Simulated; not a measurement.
**Energy ranking of Sc₃TiSe structures**

Level of theory: DFT PBE, scalar-relativistic, plane waves, PAW. All cells share a 420 eV cutoff and Γ-centred k meshes spaced at most about 0.3 Å⁻¹ (about 0.25 or finer for metals, 2π included). No spin polarisation.

Energies over the elements count from the elements' standard structures at the same level, with no fitted energy shifts.

These are static total energies at zero pressure. Only the structures computed here compete, so a lower one can exist. The reference form of Se is held partly by dispersion forces, which this level lacks.

Invented guesses were relaxed alike, and ends that match in structure were merged. ΔE counts from the first row. Coordination counts Sc or Ti atoms around Se (for each partner element, those within 1.25 times its shortest distance or 1.15 times the sum of covalent radii, where it is the nearest in units of that sum or under 1.3; the shortest distance is added where it is long for a bond). The ends were matched against large subsets of the Crystallography Open Database and the Materials Project, so a missing match doesn't prove that a structure is unreported.

| # | reached from | type and space group | atoms | Å³/atom | coordination | ΔE (meV/atom) | gap on mesh (eV) | in databases |
| --- | --- | --- | --- | --- | --- | --- | --- | --- |
| 1 | Mn3GaC type (Pm-3m) | antiperovskite, Pm-3m (No. 221) | 5 | 24.8 | Se 6 | 0 | 0.00 | no match |
| 2 | random cell | P6/mmm (No. 191) | 5 | 30.0 | Se 2 | 559 | 0.00 | no match |
| 3 | Rb3AuO type (Pm-3m) | antiperovskite, Pm-3m (No. 221) | 5 | 25.2 | Se 12 from 3.5 Å | 570 | 0.00 | no match |

The lowest: Space group Pm-3m (No. 221), cubic, a = 4.987 Å. Around Sc lie 2 Se at 2.49 Å, 4 Ti at 3.53 Å and 8 Sc at 3.53 Å; around Ti lie 12 Sc at 3.53 Å; Se has 6 Sc at 2.49 Å. Its energy over the elements is −0.12 eV/atom. A negative formation energy is needed for stability but isn't enough: competing phases decide. An observed structure of this formula, if there is one, may be missing.

```xyz
5
Lattice="4.9865 0.0000 0.0000 0.0000 4.9865 0.0000 0.0000 0.0000 4.9865" Properties=species:S:1:pos:R:3 pbc="T T T"
Sc    0.0000    2.4933    2.4933
Sc    2.4933    0.0000    2.4933
Sc    2.4933    2.4933    0.0000
Ti    0.0000    0.0000    0.0000
Se    2.4933    2.4933    2.4933
```

The second: Space group P6/mmm (No. 191), hexagonal, a = 6.054 Å, c = 4.725 Å. Sc has 4 Sc at 3.03 Å and 2 Ti at 3.03 Å; around Ti lie 2 Se at 2.36 Å and 6 Sc at 3.03 Å; Se is surrounded by 2 Ti at 2.36 Å. Counting Sc or Ti atoms around Se, the first has Se 6 and the second has Se 2. Cells relaxed within their symmetry can be saddle points.

Space group P6/mmm (No. 191). a = 6.054 Å, b = 6.054 Å, c = 4.725 Å, α = 90.00°, β = 90.00°, γ = 120.00°
```
atom  site  symmetry       x       y       z
  Sc    3f       mmm  0.5000  0.0000  0.0000
  Ti    1a     6/mmm  0.0000  0.0000  0.0000
  Se    1b     6/mmm  0.0000  0.0000  0.5000
```

Some structure types and database cells were kept out of the candidates from the start, so a known form may be missing.
